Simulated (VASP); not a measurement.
# TlBr (strained rocksalt), PBE single-point calculation: VASP's output and the unnamed code's

POSCAR

```
Tl Br
 1.0000000000000000
     0.0000000000000000    3.2381606304999999    3.3768659229000000
     3.2381606304999999    0.0000000000000000    3.3768659229000000
     3.2381606304999999    3.2381606304999999    0.0000000000000000
 Tl  Br
   1   1
Cartesian
  0.0000000000000000  0.0000000000000000  0.0000000000000000
  3.2381606304999999  3.2381606304999999  3.3768659229000000
```

VASP ran with the recommended PBE PAW datasets (20 valence electrons in the cell).

From OUTCAR

```
k-points           NKPTS =     30   k-points in BZ     NKDIM =     30   number of bands    NBANDS=     17

   NELECT =      20.0000    total number of electrons

   dimension x,y,z NGX =    36 NGY =   36 NGZ =   36
   dimension x,y,z NGXF=    72 NGYF=   72 NGZF=   72

  energy-cutoff  :      520.00
  volume of cell :       70.82
      direct lattice vectors                 reciprocal lattice vectors
     0.000000000  3.238160630  3.376865923    -0.154408646  0.154408646  0.148066287
     3.238160630  0.000000000  3.376865923     0.154408646 -0.154408646  0.148066287
     3.238160630  3.238160630  0.000000000     0.154408646  0.154408646 -0.148066287

 k-points in reciprocal lattice and weights: KPOINTS created by Atomic Simulation Env
   0.00000000  0.00000000  0.00000000       0.005
   0.16666667  0.00000000  0.00000000       0.037
   0.33333333  0.00000000  0.00000000       0.037
   0.50000000  0.00000000  0.00000000       0.019
   0.16666667  0.16666667  0.00000000       0.009
   0.33333333  0.16666667  0.00000000       0.037
   0.50000000  0.16666667  0.00000000       0.037
  -0.33333333  0.16666667  0.00000000       0.037
   ...

 E-fermi :   2.2934

 k-point     1 :       0.0000    0.0000    0.0000
  band No.  band energies     occupation
      1     -12.2418      2.00000
      2      -8.2352      2.00000
      3      -8.2352      2.00000
      4      -8.2333      2.00000
      5      -8.2309      2.00000
      6      -8.2168      2.00000
      7      -2.4204      2.00000
      8      -0.0591      2.00000
      9      -0.0591      2.00000
     10       0.0920      2.00000
     11       7.7556      0.00000
     12       8.3314      0.00000
     13       8.3314      0.00000
     14       9.7746      0.00000
     15       9.9739      0.00000
     16       9.9739      0.00000
     17      10.5518      0.00000

 k-point     2 :       0.1667    0.0000    0.0000
  band No.  band energies     occupation
      1     -12.1969      2.00000
      2      -8.2428      2.00000
      3      -8.2344      2.00000
      4      -8.2340      2.00000
      5      -8.2219      2.00000
      6      -8.2217      2.00000
      7      -2.8029      2.00000
      8       0.0027      2.00000
      9       0.0702      2.00000
     10       0.4803      2.00000
     11       6.4426      0.00000
     12       7.2275      0.00000
     13       7.4935      0.00000
     14       9.7116      0.00000
     15      10.3656      0.00000
     16      10.4406      0.00000
     17      12.0990      0.00000

 k-point     3 :       0.3333    0.0000    0.0000
  band No.  band energies     occupation
      1     -12.1039      2.00000
      2      -8.2619      2.00000
      3      -8.2542      2.00000
      4      -8.2360      2.00000
      5      -8.2094      2.00000
      6      -8.2013      2.00000
      7      -3.3575      2.00000
      8       0.1250      2.00000
      9       0.1373      2.00000
     10       1.3588      2.00000
     11       4.6889      0.00000
     12       6.1981      0.00000
     13       6.4242      0.00000
     14      10.0569      0.00000
     15      11.5570      0.00000
     16      11.5958      0.00000
     17      13.7562      0.00000

 k-point     4 :       0.5000    0.0000    0.0000
  band No.  band energies     occupation
      1     -12.0557      2.00000
      2      -8.2715      2.00000
      3      -8.2655      2.00000
      4      -8.2377      2.00000
      5      -8.2018      2.00000
      6      -8.1910      2.00000
      7      -3.5832      2.00000
      8       0.1527      2.00000
      9       0.2113      2.00000
     10       1.8968      2.00000
     11       3.8596      0.00000
     12       5.8090      0.00000
     13       6.0030      0.00000
     14      10.8300      0.00000
     15      12.6320      0.00000
     16      12.7490      0.00000
     17      13.0035      0.00000

 k-point     5 :       0.1667    0.1667    0.0000
  band No.  band energies     occupation
      1     -12.1960      2.00000
      2      -8.2355      2.00000
      3      -8.2353      2.00000
      4      -8.2247      2.00000
      5      -8.2247      2.00000
      6      -8.2125      2.00000
      7      -2.6941      2.00000
      8      -0.1813      2.00000
      9      -0.1813      2.00000
     10       0.6042      2.00000
     11       5.7653      0.00000
     12       7.9493      0.00000
     13       7.9493      0.00000
     14       8.8444      0.00000
     15      11.2842      0.00000
     16      11.2842      0.00000
     17      11.8904      0.00000

 ...

  Total        1.1441683      1.1441683      0.3338775      0.0000000      0.0000000      0.0000000
  in kB       25.8856993     25.8856993      7.5536553      0.0000000      0.0000000      0.0000000
  external PRESSURE =      19.7750179 kB  Pullay stress =       0.0000000 kB

 POSITION                                       TOTAL-FORCE (eV/Angst)
 -----------------------------------------------------------------------------------
      0.00000      0.00000      0.00000        -0.000000      0.000000     -0.000000
      3.23816      3.23816      3.37687         0.000000     -0.000000      0.000000
 -----------------------------------------------------------------------------------
    total drift:                                0.000000      0.000000      0.000000

  FREE ENERGIE OF THE ION-ELECTRON SYSTEM (eV)
  ---------------------------------------------------
  free  energy   TOTEN  =        -5.5874998232 eV

  energy  without entropy=       -5.5874998231  energy(sigma->0) =       -5.58749982
```

Each program uses its own PAW datasets. VASP's cell holds 20 valence electrons and the unnamed code's 20. The unnamed code's stress includes a Pulay correction; VASP's doesn't.

Question: What does the unnamed code give for the same cell and level of theory?

Answer: gap between bands v and c 1.96 eV; least direct gap 1.96 eV; pressure 2.0 GPa.

The unnamed code printed

```
SCF 1 converged in 7 iterations: F = -14229.047903 eV  dr2 = 8.23e-9
  greatest PAW one-centre occupation: 0.967 electrons in one spin orbital (limit 2), on the Tl atom at site 0 (counted from 0), in its partial waves of l = 2
NSCF: frozen V_eff on 7 k-points
SCF converged after 7 iterations
Free energy (F): -14229.047903 eV
Harris-Foulkes:  -14229.047903 eV  (|F-HF|=5.90e-9)
Internal energy: -14229.047903 eV  (E = F + TS)
E sigma→0 (E₀):  -14229.047903 eV
Fermi energy:    5.344613 eV
--- Per-component energies (eV) ---
  E_band       = -62.928068
  E_kinetic    = 465.180493
  E_local      = -1341.617364  (includes V_loc(G=0)·N_el)
  E_nonlocal   = 388.212560
  E_hartree    = 475.931399
  E_xc         = -495.858554
  E_vxc        = -246.051991  (∫ρ·V_xc dr)
  E_paw        = -12408.420169  (= ΣΔE_a)
  E_vpaw       = -280.513712  (= ΣTr[D̂ρ^β])
  E_aug_tail   = 0.000033  (compensation charges beyond the density's cutoff)
  E_ewald      = -1312.476300
  E_smearing   = -0.000000  (= −TS)
  E_closure    = -0.000000  (closes the sum)
  Σ components = -14229.047903   (vs F -14229.047903, Δ=0.00e0)
--- Forces (eV/Å), atoms counted from 1 ---
  atom   1  Tl    -0.00000000     0.00000000     0.00000000
  atom   2  Br     0.00000000     0.00000000    -0.00000000
  max |Σ_I F_I| component: 1.18e-29 eV/Å
--- Stress (GPa, compression-positive) ---
        2.620273       0.000000       0.000000
        0.000000       2.620273       0.000000
        0.000000      -0.000000       0.789557
  P = ⅓ Tr σ = 2.0100 GPa (20.100 kbar)
--- Band table (eV; the first three rows and the last of 30) ---
  k-point 0: bands = ["-9.7791", "-5.7758", "-5.7758", "-5.7741", "-5.7727", "-5.7592", "0.0525", "2.4035", "2.4035", "2.5549", "10.2202", "10.7956", "10.7956", "12.2360"]
  k-point 1: bands = ["-9.7342", "-5.7836", "-5.7754", "-5.7753", "-5.7636", "-5.7632", "-0.3318", "2.4654", "2.5331", "2.9453", "8.9077", "9.6916", "9.9575", "12.1739"]
  k-point 2: bands = ["-9.6413", "-5.8027", "-5.7962", "-5.7770", "-5.7503", "-5.7428", "-0.8880", "2.5878", "2.6000", "3.8266", "7.1533", "8.6619", "8.8878", "12.5183"]
  k-point 29: bands = ["-9.6342", "-5.7913", "-5.7421", "-5.7312", "-5.7312", "-5.6608", "0.3489", "1.0515", "1.9045", "1.9045", "9.3310", "10.1166", "10.5176", "10.5176"]
```

Cost: the PBE single point behind this (2 atoms in its input) took 43 s of wall time on one MPI rank of Intel Xeon Platinum 8488C. Command: `mpirun -np 1 vasp_std`. The host was shared with other jobs, which can slow a run.
